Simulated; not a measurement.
Computed with DFT PBE, scalar-relativistic, plane waves, PAW. Settings: cutoff 420 eV, Γ-centred meshes spaced at most about 0.3 Å⁻¹, and about 0.25 Å⁻¹ or finer for metals (2π included), Gaussian smearing. No spin polarisation in the final relaxations.

These are static total energies at zero pressure. All come from trial cells, and lower structures may exist.

**Question.** These unrelaxed guesses for Zn₂GaO₂ are each relaxed within their symmetry. Order them by the energy at which they end, lowest first.
A.

Space group P-3m1 (No. 164). a = 3.429 Å, b = 3.429 Å, c = 5.966 Å, α = 90.00°, β = 90.00°, γ = 120.00°
```json
{"atom": "Zn", "site": "2d", "symmetry": "3m.", "x": "0.6667", "y": "0.3333", "z": "0.7172"}
{"atom": "Ga", "site": "1a", "symmetry": "-3m.", "x": "0.0000", "y": "0.0000", "z": "0.0000"}
{"atom": "O", "site": "2d", "symmetry": "3m.", "x": "0.3333", "y": "0.6667", "z": "0.6295"}
```

B.

Space group P6/mmm (No. 191). a = 3.679 Å, b = 3.679 Å, c = 3.554 Å, α = 90.00°, β = 90.00°, γ = 120.00°
```
atom  site  symmetry       x       y       z
  Zn    2c      -6m2  0.3333  0.6667  0.0000
  Ga    1b     6/mmm  0.0000  0.0000  0.5000
   O    2d      -6m2  0.3333  0.6667  0.5000
```

C.

Space group P4mm (No. 99). a = 5.035 Å, b = 5.035 Å, c = 3.205 Å, α = 90.00°, β = 90.00°, γ = 90.00°
| atom | site | symmetry | x | y | z |
| --- | --- | --- | --- | --- | --- |
| Zn | 2c | 2mm. | 0.5000 | 0.0000 | 0.5607 |
| Ga | 1b | 4mm | 0.5000 | 0.5000 | 0.3389 |
| O | 2c | 2mm. | 0.5000 | 0.0000 | 0.0835 |

D.

Space group I4/mmm (No. 139). a = 3.677 Å, b = 3.677 Å, c = 9.502 Å, α = 90.00°, β = 90.00°, γ = 90.00°
```json
{"atom": "Zn", "site": "4e", "symmetry": "4mm", "x": "0.0000", "y": "0.0000", "z": "0.3773"}
{"atom": "Ga", "site": "2a", "symmetry": "4/mmm", "x": "0.0000", "y": "0.0000", "z": "0.0000"}
{"atom": "O", "site": "4d", "symmetry": "-4m2", "x": "0.0000", "y": "0.5000", "z": "0.2500"}
```

**Answer.** A (ends in P-3m1, 0 meV/atom), D (ends in I4/mmm, 245 meV/atom), C (ends in P4/mmm, 0.38 eV/atom), B (ends in P6/mmm, 0.44 eV/atom).

Weakly bound directions are ill-defined at this level, which has no dispersion term (P-3m1, P6/mmm), and this can change margins and order among such cells. In P-3m1, I4/mmm, P4/mmm, P6/mmm an odd number of electrons in the primitive cell allows no gap without spin; a larger cell or a magnetic state could open one. A magnetic state wasn't ruled out in cells without spin, among them I4/mmm. Cells relaxed within their symmetry can be saddle points. Some types were kept out of the candidates beforehand, so the set may lack a known form.

Run times: 4 of the runs behind this (PBE cell relaxation; inputs of 5 atoms) needed 1.8 to 3 min of wall time each, on one thread of Arm Neoverse V1. Launch command: `dft run input.yaml --threads 1 --pin off --max-ram 2560MiB --backend cpu --events-out ev --progress --plain --runs-dir out`. The hosts were shared, so the times are rough. The program was a development build.
